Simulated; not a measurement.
An input and the part of its output that reports the observables at the nuclei.

The cell is a COD entry, relaxed with PBE at fixed cell and then changed (volume scaled by 0.96, ions relaxed).

```yaml
crystal:
  lattice:
    - [8.7442015308, 0.0, 0.0]
    - [0.0, 3.696358657, 0.0]
    - [0.0, 0.0, 13.8305173128]
  atoms:
    - { symbol: Sn, position: [0.1662908232, 0.25, 0.9477621335] }
    - { symbol: Sn, position: [0.8337091768, 0.75, 0.0522378665] }
    - { symbol: Sn, position: [0.6662908232, 0.25, 0.5522378665] }
    - { symbol: Sn, position: [0.3337091768, 0.75, 0.4477621335] }
    - { symbol: Sn, position: [0.4901686059, 0.75, 0.8303497651] }
    - { symbol: Sn, position: [0.5098313941, 0.25, 0.1696502349] }
    - { symbol: Sn, position: [0.9901686059, 0.75, 0.6696502349] }
    - { symbol: Sn, position: [0.0098313941, 0.25, 0.3303497651] }
    - { symbol: S, position: [0.2891290617, 0.25, 0.7856674081] }
    - { symbol: S, position: [0.7108709383, 0.75, 0.2143325919] }
    - { symbol: S, position: [0.7891290617, 0.25, 0.7143325919] }
    - { symbol: S, position: [0.2108709383, 0.75, 0.2856674081] }
    - { symbol: S, position: [0.9806048558, 0.75, 0.8918605539] }
    - { symbol: S, position: [0.0193951442, 0.25, 0.1081394461] }
    - { symbol: S, position: [0.4806048558, 0.75, 0.6081394461] }
    - { symbol: S, position: [0.5193951442, 0.25, 0.3918605539] }
    - { symbol: S, position: [0.3426370504, 0.75, 0.0058856539] }
    - { symbol: S, position: [0.6573629496, 0.25, 0.9941143461] }
    - { symbol: S, position: [0.8426370504, 0.75, 0.4941143461] }
    - { symbol: S, position: [0.1573629496, 0.25, 0.5058856539] }
kpoints:
  mp_grid: { grid: [4, 9, 3] }
scf:
  occupations: { method: fermi_dirac, width: 0.02 }
hamiltonian:
  xc: pbe
  pseudopotentials: { kind: paw }
output:
  forces: true
  stress: true
  populations: true
  efg:
    quadrupole_moments_barn: { Sn: -0.132, S: -0.0694 }
    contact_densities: true
relax:
  f_tol: 0.02
  max_steps: 60
```

The quadrupole moment typed for Sn is that of the 23.9 keV Mössbauer state of ¹¹⁹Sn; the ground state has I = 1/2 and no quadrupole moment.

```sh
dft run input.yaml --threads 4 --pin off --max-ram 8192MiB --backend cpu --events-out ev --progress --plain --runs-dir out
```

The run relaxes the ions first, and the block belongs to the relaxed positions.

Of the output, the block on the nuclei alone is shown; the set-up, the SCF iterations, energies, forces and stress are cut. One atom of each set with nearly equal values is shown.

```
--- PAW observables at the nuclei: V_zz in 10²¹ V/m², potentials from the cell's mean, atoms counted from 1 ---
  atom   1  Sn V_zz =    -1.776071   η = 0.9583   by run symmetry: allowed   C_q = +5.6688 MHz
            electrostatic potential = -8170.728744 V   contact ρ = 1236313.657955 e/Å³
  atom   5  Sn V_zz =   -11.609134   η = 0.7458   by run symmetry: allowed   C_q = +37.0534 MHz
            electrostatic potential = -8171.438075 V   contact ρ = 1236479.030663 e/Å³
  atom   9  S  V_zz =    +5.019426   η = 0.2119   by run symmetry: allowed   C_q = -8.4230 MHz
            electrostatic potential = -1635.443464 V   contact ρ = 19771.110229 e/Å³
  atom  13  S  V_zz =    -3.113363   η = 0.2140   by run symmetry: allowed   C_q = +5.2245 MHz
            electrostatic potential = -1635.121947 V   contact ρ = 19771.131292 e/Å³
  atom  17  S  V_zz =    -5.789800   η = 0.7852   by run symmetry: allowed   C_q = +9.7158 MHz
            electrostatic potential = -1635.294965 V   contact ρ = 19770.948243 e/Å³
```

The relaxation (6 steps) took 2.4 min of wall time (9.3 min of CPU time) and 2.1 GiB at its peak, on 4 threads of Arm Neoverse V1 (aarch64; 8 cores open to the job, memory cap 8.0 GiB, no GPU), a shared host with a load of 0.6 a core.

Without spin–orbit coupling (the program notes it for Sn) the gradients can shift by some per cent, and by up to a factor of two, as the program warns. With a gap of 0.4 eV on this mesh, the gradients can still move by some per cent as the k-mesh gets denser.
